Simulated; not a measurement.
# Polymorphs of Sr2Ge2As

Method: DFT PBE, scalar-relativistic, plane waves, PAW. All cells share a 420 eV cutoff and Γ-centred k meshes spaced at most about 0.3 Å⁻¹ (about 0.25 or finer for metals, 2π included). No spin polarisation.

The zero of energy is the elements' standard structures at the same level; no fitted shifts are applied.

All energies are static (0 K, no zero-point motion). Larger cells and other orderings weren't all tried, so the list isn't exhaustive. The reference form of As is held partly by dispersion forces, which this level lacks.

Invented guesses were relaxed alike, and ends that match in structure were merged. ΔE counts from the first row. Coordination counts As or Ge atoms around Sr (for each partner element, those within 1.25 times its shortest distance or 1.15 times the sum of covalent radii, where it is the nearest in units of that sum or under 1.3). The ends were matched against large subsets of the Crystallography Open Database and the Materials Project, so a missing match doesn't prove that a structure is unreported.

| # | reached from | type and space group | atoms | Å³/atom | coordination | ΔE (meV/atom) | gap on mesh (eV) | in databases |
| --- | --- | --- | --- | --- | --- | --- | --- | --- |
| 1 | Pr2SeO2 type (P-3m1) | P-3m1 (No. 164) | 5 | 30.0 | Sr 7 | 0 | 0.00 | no match |
| 2 | Tb2CdNi2 type (Cmmm) | Cmmm (No. 65) | 5 | 26.4 | Sr 10 | 14 | 0.00 | no match |
| 3 | NdSi2Au2 type (I4/mmm) | I4/mmm (No. 139) | 5 | 27.3 | Sr 8 | 104 | 0.00 | no match |
| 4 | Sr2ZnAs2 type (P-6m2) | P-6m2 (No. 187) | 5 | 30.6 | Sr 9 | 282 | 0.00 | no match |
| 5 | random cell | P-3m1 (No. 164) | 5 | 34.6 | Sr 6 | 302 | 0.00 | no match |
| 6 | Er2Mg2Ru type (I4/mmm) | I4/mmm (No. 139) | 5 | 29.4 | Sr 5 | 480 | 0.00 | no match |
| 7 | random cell | P4mm (No. 99) | 5 | 32.7 | Sr 4 | 767 | 0.00 | no match |

The lowest: Space group P-3m1 (No. 164), trigonal, a = 4.281 Å, c = 9.441 Å. Around Sr lie 3 As at 3.04 Å and 4 Ge at 3.43–3.49 Å; around Ge lie 3 Ge at 2.66 Å and 4 Sr at 3.43–3.49 Å; As has 6 Sr at 3.04 Å. Its energy over the elements is −0.65 eV/atom. A negative formation energy is needed for stability but isn't enough: competing phases decide. An observed structure of this formula, if there is one, may be missing.

```
Sr Ge As
1.0
     4.28149    0.00000    0.00000
    -2.14075    3.70788    0.00000
     0.00000    0.00000    9.44095
Sr Ge As
2 2 1
Direct
  0.33333 0.66667 0.18824
  0.66667 0.33333 0.81176
  0.33333 0.66667 0.55143
  0.66667 0.33333 0.44858
  0.00000 0.00000 0.00000
```

The second: Space group Cmmm (No. 65), orthorhombic, a = 4.216 Å, b = 14.250 Å, c = 4.388 Å. Sr is surrounded by 6 Ge at 3.24–3.40 Å, 1 Sr at 3.42 Å and 4 As at 3.49 Å; Ge is surrounded by 2 Ge at 2.58 Å, 1 As at 2.82 Å and 6 Sr at 3.24–3.40 Å; As has 2 Ge at 2.82 Å and 8 Sr at 3.49 Å. Counting As or Ge atoms around Sr, the first has Sr 7 and the second has Sr 10. The second holds Ge–Ge chains (shortest 2.58 Å); in the first the shortest Ge–Ge distance is 2.66 Å, near bonding range too. Cells relaxed within their symmetry can be saddle points. Some structure types and database cells were kept out of the candidates from the start, so a known form may be missing.
